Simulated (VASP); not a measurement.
# Settings for CdF₂: elastic tensor

CdF₂, Fm-3m (no. 225), 3 atoms in the cell. R2SCAN, elastic tensor by finite differences; PAW potentials Cd, F (PBE set). VASP 6.6.1.

Wanted: bulk modulus within 1.5 %; shear modulus within 3 %.

Geometry: relaxed with this functional.

POSCAR:
```
CdF2
1.0
    0.0000000000      2.7010890332      2.7010890332
    2.7010890332      0.0000000000      2.7010890332
    2.7010890332      2.7010890332      0.0000000000
Cd F
1 2
Direct
    0.0000000000      0.0000000000      0.0000000000
    0.7500000000      0.7500000000      0.7500000000
    0.2500000000      0.2500000000      0.2500000000
```

The series start from Plane-wave cutoff (eV): 600; k mesh: 8x8x8; SCF threshold (eV): 1e-7; Precision mode: Accurate; Displacements: NFREE 2, POTIM 0.015; Projectors in real space: False. Each series keeps the choices made before it, and each single choice may use up half of a tolerance.

On the elastic constants: by a convention, VASP's IBRION = 6 tables leave the cell's pressure out of the nine constants of the upper-left block (C11, C12, …, C33), while the moduli follow from the slopes of stress against strain, which include it. A cell that was relaxed at other settings is under some stress, which a low cutoff or a coarse mesh can make large. So each run's own pressure, from the first "in kB" line of its OUTCAR, was added to those nine before the moduli below were worked out. For the runs in the tables it lies between −9.3 and 0.33 GPa (negative under tension).

## Plane-wave cutoff (eV)

| Plane-wave cutoff (eV) | Bulk modulus (GPa) | Shear modulus (GPa) |
|---|---|---|
| 400 | 164.9 | 76.82 |
| 460 | 132.3 | 48.19 |
| 520 | 116.3 | 36.54 |
| 600 | 112.9 | 34.73 |
| 720 | 116 | 36.52 |
| 880 (reference) | 115.3 | 35.54 |

Chosen: 880; the next looser run is off by more than half of the tolerance, so convergence isn't shown beyond this value.

## k mesh

| k mesh | Bulk modulus (GPa) | Shear modulus (GPa) |
|---|---|---|
| 4x4x4 | 115.4 | 35.69 |
| 6x6x6 | 115.2 | 35.55 |
| 8x8x8 | 115.3 | 35.54 |
| 10x10x10 (reference) | 115.1 | 35.5 |
| 12x12x12 | ran out of time | ran out of time |

Chosen: 4x4x4, the loosest value from which every tighter one stays within half of the tolerance (runs without a result left aside).

A joint check of all choices isn't shown.

## The input

INCAR:
```
SYSTEM = CdF2
ALGO = Normal ; EDIFF = 1E-7
ENCUT = 880 ; IBRION = 6
ISIF = 3 ; ISMEAR = 0
KPAR = 4 ; LASPH = .TRUE.
LCHARG = .FALSE. ; LMIXTAU = .TRUE.
LREAL = .FALSE. ; LWAVE = .FALSE.
METAGGA = R2SCAN ; NELM = 120
NFREE = 2 ; NSW = 1
POTIM = 0.015 ; PREC = Accurate
SIGMA = 0.02
```

KPOINTS:
```
Automatic mesh
0
Gamma
  4 4 4
  0 0 0
```

Commands:
```
cat potpaw_PBE.64/Cd/POTCAR potpaw_PBE.64/F/POTCAR > POTCAR
mpirun -np 4 vasp_std > vasp.out
```

Limits: the cell was relaxed beforehand at a higher cutoff and on a dense mesh; whether these settings would do for relaxing it wasn't tried.

The chosen input took VASP 6.6.1 367 s on 4 cores (Intel Xeon 6975P-C (Granite Rapids)), a shared host.

## An input that fails: cutoff far too low

It runs to its end, but against the unchanged starting input it is off by 268 % in the bulk modulus, 997 % in the shear modulus.

Changes against the starting input:
```
- ENCUT = 600
+ ENCUT = 240
```
